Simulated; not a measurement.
**Cr₂Si₆Mo (C222) at 2 levels of theory**

One geometry, relaxed with PBE; plane waves with PAW potentials, scalar-relativistic. No spin polarisation. Gaps are the least over mesh and band path; pressure is positive in compression.

```yaml
crystal:
  lattice:
    - [2.25240, -3.87773, 0.00000]
    - [2.25240, 3.87773, 0.00000]
    - [0.00000, 0.00000, 6.44224]
  atoms:
    - { symbol: Cr, position: [0.00000, 0.50000, 0.33513] }
    - { symbol: Cr, position: [0.50000, 0.00000, 0.66487] }
    - { symbol: Si, position: [0.83994, 0.67082, 0.66112] }
    - { symbol: Si, position: [0.16645, 0.83355, 0.00000] }
    - { symbol: Si, position: [0.67082, 0.83994, 0.33888] }
    - { symbol: Si, position: [0.16006, 0.32918, 0.66112] }
    - { symbol: Si, position: [0.83355, 0.16645, 0.00000] }
    - { symbol: Si, position: [0.32918, 0.16006, 0.33888] }
    - { symbol: Mo, position: [0.50000, 0.50000, 0.00000] }
```

```tsv
level	cutoff (eV)	k mesh	gap (eV)	pressure (GPa)
PBE	420	10×10×6	0.24	0.0
```

Q: What comes out on the same cell with r2SCAN?

A:
```csv
level,cutoff (eV),k mesh,gap (eV),pressure (GPa)
r2SCAN,500,10×10×6,0.42,-4.7
```

The cell was found from a structure generator's guess, not taken from experiment.

Wall-clock times with 9 atoms in the input, where recorded: PBE cell relaxation, 48 s; PBE single point, 86 s; r2SCAN single point, 2 min. They ran on 4 threads of Intel Xeon at 2.7 GHz. Each time covers all that its run computed. The hosts were shared with other jobs. The program was a development build.
